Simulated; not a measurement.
An input:

```yaml
crystal:
  lattice:
    - [0.0, 3.4734667056, 3.4734667056]
    - [3.4734667056, 0.0, 3.4734667056]
    - [3.4734667056, 3.4734667056, 0.0]
  atoms:
    - { symbol: Mg, position: [0.125, 0.125, 0.125] }
    - { symbol: Mg, position: [0.875, 0.875, 0.875] }
hamiltonian:
  xc: revpbe
  pseudopotentials:
    kind: paw
    paw:
      Mg: "pseudopotentials/Mg.paw"
basis:
  ecutwfc: 420
  fft_grid_basis: typed
kpoints:
  mp_grid: { grid: [9, 9, 9], shift: [0, 0, 0] }
magnetization:
  spin_polarized: false
scf:
  occupations: { method: fermi_dirac, width: 0.1 }
  lower_state_search: "off"
output:
  stress: true
```

and its output:

```
Engine: dft, aarch64-unknown-linux-gnu
Pseudopotentials: kind: paw
Pseudopotential: Mg, paw, valence charge 10, recommended cutoff 420 eV (normal) 
Functional definition: revPBE
  parameter kappa = 1.245
  parameter beta = 0.06672455060314922
  exchange = pbe_x(kappa = kappa, mu = beta*pi^2/3)
  correlation = pbe_c(beta = beta)
Crystal: 2 atoms, lattice volume = 83.815 Å³
Basis set: ecut = 420 eV, 1639 PW (Γ)
Bands: 14, of which v1, the nominal top of the filled ones, is band 10 counted from 1 (9 counted from 0)
Symmetry: 48 space group operations
Space group: Fd-3m (ITA 227), of the structure as read, at distance tolerance 4.4e-5 Å
k-points: 35 of 729
Non-local potential: Mg, projectors of the file, l = 0: 3, l = 1: 2, l = 2: 1
PAW form: soft (Blöchl's): semilocal exchange-correlation on the pseudo side does not see the compensation charge
PAW frozen core: Mg, regenerated for the run's functional, and the local potential with it (the file was generated under x = pbe(κ = 0.804, μ = 0.2195149727645171), c = pbe(β = 0.06672455060314922))
PAW one-centre angular grid: Mg, 110 points (default); XC on 64 Gauss nodes
Initial density: superposition of atomic densities (neutral atoms: chi_scale 0, normalization atom), corrected by the library's trained network
Initial wavefunctions: pseudopotential atomic-orbital guess
Functional: x = revpbe(κ = 1.245, μ = 0.2195149727645171), c = pbe(β = 0.06672455060314922)
SCF iter   1: F=—  HF=-3850.187216 eV  |F-HF|=—  |Δ(HF+E_count)|=         —  Δρ=1.94e-3  dr2=3.34e-3  ethr=1.77e-3  ⟨swp⟩=5.7  Hψ=2633  notcnv=0
SCF iter   2: F=—  HF=-3850.186422 eV  |F-HF|=—  |Δ(HF+E_count)|=   7.94e-4  Δρ=9.61e-4  dr2=1.54e-3  ethr=1.67e-5  ⟨swp⟩=2.4  Hψ=1128  notcnv=0
SCF iter   3: F=—  HF=-3850.186594 eV  |F-HF|=—  |Δ(HF+E_count)|=   1.72e-4  Δρ=4.37e-4  dr2=4.93e-4  ethr=7.72e-6  ⟨swp⟩=1.9  Hψ=527  notcnv=0
SCF iter   4: F=—  HF=-3850.186477 eV  |F-HF|=—  |Δ(HF+E_count)|=   1.17e-4  Δρ=1.29e-4  dr2=1.40e-5  ethr=2.46e-6  ⟨swp⟩=2.0  Hψ=555  notcnv=0
SCF iter   5: F=—  HF=-3850.186541 eV  |F-HF|=—  |Δ(HF+E_count)|=   6.44e-5  Δρ=3.65e-5  dr2=2.53e-6  ethr=7.00e-8  ⟨swp⟩=2.0  Hψ=576  notcnv=0
SCF iter   6: F=-3850.186546 eV  HF=-3850.186546 eV  |F-HF|=9.43e-8  |Δ(HF+E_count)|=   4.89e-6  Δρ=6.14e-6  dr2=3.85e-8  ethr=5.00e-10  ⟨swp⟩=3.2  Hψ=1633  notcnv=0
SCF 1 converged in 6 iterations: F = -3850.186546 eV  dr2 = 3.85e-8
SCF converged after 6 iterations
Free energy (F): -3850.186546 eV
Harris-Foulkes:  -3850.186546 eV  (|F-HF|=9.43e-8)
Internal energy: -3850.144568 eV  (E = F + TS)
E sigma→0 (E₀):  -3850.165557 eV
Entropy (-TS):   -0.041978 eV (-20.989 meV/atom)
Fermi energy:    1.714985 eV
--- Per-component energies (eV) ---
  E_band       = -798.142089
  E_kinetic    = 146.173717
  E_local      = -3847.078004  (includes V_loc(G=0)·N_el)
  E_nonlocal   = 192.844455
  E_hartree    = 1418.329448
  E_xc         = -54.087511
  E_vxc        = -69.434029  (∫ρ·V_xc dr)
  E_paw        = -589.711189  (= ΣΔE_a)
  E_vpaw       = -57.299605  (= ΣTr[D̂ρ^β])
  E_aug_tail   = -0.000009  (compensation charges beyond the density's cutoff)
  E_ewald      = -1116.578748
  E_core_change = -0.036727  (= ΣΔE_core)
  E_smearing   = -0.041978  (= −TS)
  E_closure    = -0.000000  (closes the sum)
  Σ components = -3850.186546   (vs F -3850.186546, Δ=0.00e0)
--- Stress (GPa, compression-positive) ---
        0.007236       0.000000      -0.000000
        0.000000       0.007236      -0.000000
        0.000000      -0.000000       0.007236
  P = ⅓ Tr σ = 0.0072 GPa (0.072 kbar)
```

The revPBE equation of state behind this (2 atoms in its input) took 0.95 s of wall time on 2 threads (processor not recorded). The program was a development build.
